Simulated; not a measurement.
These are results of DFT PBE, scalar-relativistic, plane waves, PAW, and for the lanthanide a 4f-in-core norm-conserving potential, in the program, not measurements. Settings: cutoff 660 eV, Γ-centred meshes spaced at most about 0.3 Å⁻¹, and about 0.25 Å⁻¹ or finer for metals (2π included), Gaussian smearing. No spin polarisation.

Each guess is relaxed in cell and atoms at zero pressure, on a coarse mesh first where it starts far from rest and then on a converged one. The steps can't lower the symmetry of the start, but it can rise. Energies are static (0 K, no zero-point motion).

Two unrelaxed guesses for PrAl₃Mo₂:

A.

```cif
data_structure
_symmetry_space_group_name_H-M 'Cmmm'
_symmetry_Int_Tables_number 65
_cell_length_a 4.0697
_cell_length_b 13.6689
_cell_length_c 4.2113
_cell_angle_alpha 90.000
_cell_angle_beta 90.000
_cell_angle_gamma 90.000
_cell_volume 234.27
loop_
_atom_site_label
_atom_site_type_symbol
_atom_site_symmetry_multiplicity
_atom_site_Wyckoff_symbol
_atom_site_fract_x
_atom_site_fract_y
_atom_site_fract_z
_atom_site_occupancy
Pr1 Pr 2 a 0.00000 0.00000 0.00000 1
Al1 Al 2 c 0.50000 0.00000 0.50000 1
Al2 Al 4 i 0.00000 0.68500 0.00000 1
Mo1 Mo 4 j 0.00000 0.87500 0.50000 1
```

B.

```cif
data_structure
_symmetry_space_group_name_H-M 'P4/mmm'
_symmetry_Int_Tables_number 123
_cell_length_a 3.2832
_cell_length_b 3.2832
_cell_length_c 9.8159
_cell_angle_alpha 90.000
_cell_angle_beta 90.000
_cell_angle_gamma 90.000
_cell_volume 105.81
loop_
_atom_site_label
_atom_site_type_symbol
_atom_site_symmetry_multiplicity
_atom_site_Wyckoff_symbol
_atom_site_fract_x
_atom_site_fract_y
_atom_site_fract_z
_atom_site_occupancy
Pr1 Pr 1 a 0.00000 0.00000 0.00000 1
Al1 Al 2 h 0.50000 0.50000 0.18374 1
Al2 Al 1 d 0.50000 0.50000 0.50000 1
Mo1 Mo 2 g 0.00000 0.00000 0.33426 1
```

Question: Do they relax into the same structure? If not, which is lower?

Answer: No. B ends lower, by 209 meV/atom. A: Cmmm at 19.5 Å³/atom → Cmmm at 19.0 Å³/atom; B: P4/mmm at 17.6 Å³/atom → P4/mmm at 18.9 Å³/atom. Counting all near atoms (those within 1.25 times the shortest distance at each site; a plus sign parts nearer from farther groups; a slash parts the counts of unlike sites), the end of A has Pr 12, Al 12, Mo 10 and the end of B has Pr 12+2, Al 5+4/10, Mo 9. End of A. Conventional cell: a = 3.966 Å, b = 12.832 Å, c = 4.469 Å. Pr is surrounded by 8 Al at 2.99–3.05 Å, 4 Mo at 3.28 Å and 2 Pr at 3.97 Å; Al on a site of symmetry mmm has 4 Pr at 2.99 Å, 4 Mo at 3.11 Å and 4 Al at 3.22 Å; around Mo lie 2 Mo at 2.56 Å, 2 Al at 2.81 Å, 6 Al at 2.99–3.11 Å and 2 Pr at 3.28 Å; 1 more site not described. End of B. Conventional cell: a = 3.374 Å, c = 9.957 Å. Pr has 8 Al at 3.32 Å, 4 Pr at 3.37 Å and 2 Mo at 3.73 Å; around Al on a site of symmetry 4mm lie 1 Al at 2.67 Å, 4 Mo at 2.78 Å, 4 Pr at 3.32 Å and 4 Al at 3.37 Å; Mo has 1 Mo at 2.50 Å, 8 Al at 2.69–2.78 Å, 4 Mo at 3.37 Å and 1 Pr at 3.73 Å; 1 more site not described.

Cells without such a test can be saddle points. Shaken at random and relaxed again, the end of B came back.

The lanthanide is trivalent by construction, without f bands, f moments or other valences.
